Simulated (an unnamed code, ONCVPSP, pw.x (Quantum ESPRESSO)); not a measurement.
Equation-of-state test of one ONCV potential (Si (Z = 14))

Si (Z = 14), optimised norm-conserving Vanderbilt (ONCV), made with ONCVPSP 4.0.1.1 (patched build) (PBE, scalar-relativistic). Core [Ne], reference 3s2 3p2. Waves: 3s: rc 1.50 bohr, ncon 4, nbas 9, qcut 4.2 1/bohr, 1 projector; 3p: rc 2.30 bohr, ncon 4, nbas 9, qcut 3 1/bohr, 1 projector; d scattering state at 0.37 Ha: rc 2.50 bohr, ncon 3, nbas 6, qcut 3.7 1/bohr, 3 projectors, debl 1.3 Ha. Local part: polynomial inside 1.50 bohr (lpopt 4, dvloc0 4 Ha). Core correction: polynomial model core, fcfact 0.4.

Atomic tests: cutoffs needed: 7.6 Ha and 14 Ha (the cutoffs (Ha) at which the residual kinetic energy of the hardest occupied pseudo-wave falls to 1 and 0.1 mHa per electron) The cutoffs count occupied waves only; projector 2 of the d channel, the hardest unoccupied one, needs 22 Ha at the loose tolerance.; ghost test: no bound ghost flagged; no localised positive-energy state flagged; largest excitation error: +49 meV (all-electron minus pseudo) for 3s1 3p0, out of 4 test configurations.

Crystal test: diamond Si in pw.x 7.5, no spin, 8³ k-points, Fermi–Dirac smearing 0.01 Ry, cutoffs 50/200 Ry. The lattice is a test structure that the element need not adopt, and mesh and smearing are coarse.

pw.x input:

```
&control
  calculation='scf', prefix='x', pseudo_dir='./', outdir='./tmp', tstress=.true., disk_io='low'
/
&system
  ibrav=0, nat=2, ntyp=1, ecutwfc=50, ecutrho=200, nbnd=11,
  occupations='smearing', smearing='fd', degauss=0.01
/
&electrons
  conv_thr=1e-09, mixing_beta=0.4, electron_maxstep=70
/
ATOMIC_SPECIES
Si 1.0 Si.UPF
CELL_PARAMETERS angstrom
  0.00000000 2.73520428 2.73520428
  2.73520428 0.00000000 2.73520428
  2.73520428 2.73520428 0.00000000
ATOMIC_POSITIONS crystal
Si 0.0000 0.0000 0.0000
Si 0.2500 0.2500 0.2500
K_POINTS automatic
8 8 8 0 0 0
```

```bash
pw.x < Si.scf.in > Si.scf.out
```

Task: How does the run end?

Result: It converges; the pressure is -1.63 GPa against -0.05 GPa from all-electron LAPW. The largest radius (2.50 bohr) exceeds half the bond length (2.24 bohr), so the spheres overlap, which is one possible source of error among others. This is a poor potential for the solid. The log shows:

```
     unit-cell volume          =     276.1823 (a.u.)^3
     number of electrons       =         8.00
     number of Kohn-Sham states=           11
     kinetic-energy cutoff     =      50.0000  Ry
     charge density cutoff     =     200.0000  Ry
     scf convergence threshold =      1.0E-09
     Exchange-correlation= PBE
     number of k points=    29  Fermi-Dirac smearing, width (Ry)=  0.0100
     iteration #  1     ecut=    50.00 Ry     beta= 0.40
     total energy              =     -20.88324809 Ry
     estimated scf accuracy    <       0.05635910 Ry
     iteration #  2     ecut=    50.00 Ry     beta= 0.40
     total energy              =     -20.88039478 Ry
     estimated scf accuracy    <       0.01632787 Ry
     iteration #  3     ecut=    50.00 Ry     beta= 0.40
     total energy              =     -20.88095590 Ry
     estimated scf accuracy    <       0.00018649 Ry
     iteration #  4     ecut=    50.00 Ry     beta= 0.40
     c_bands:  1 eigenvalues not converged
     total energy              =     -20.88096936 Ry
     estimated scf accuracy    <       0.00000480 Ry
     iteration #  5     ecut=    50.00 Ry     beta= 0.40
     total energy              =     -20.88097082 Ry
     estimated scf accuracy    <       0.00000015 Ry
     iteration #  6     ecut=    50.00 Ry     beta= 0.40
     total energy              =     -20.88097091 Ry
     estimated scf accuracy    <          6.7E-09 Ry
     iteration #  7     ecut=    50.00 Ry     beta= 0.40
     the Fermi energy is     6.2500 ev
!    total energy              =     -20.88097092 Ry
     estimated scf accuracy    <          5.9E-10 Ry
     smearing contrib. (-TS)   =      -0.00025874 Ry
     The total energy is F=E-TS. E is the sum of the following terms:
     one-electron contribution =       4.83913459 Ry
     hartree contribution      =       1.11441937 Ry
     xc contribution           =     -10.15941203 Ry
     ewald contribution        =     -16.67485410 Ry
     convergence has been achieved in   7 iterations
          total   stress  (Ry/bohr**3)                   (kbar)     P=      -16.30
```

One of the runs behind this, made with ONCVPSP, took 4.1 s of wall time on one thread of Arm Neoverse N1. The command was `oncvpsp.x < Si.dat > Si.out`. The machine was shared with other jobs, which can slow a run.
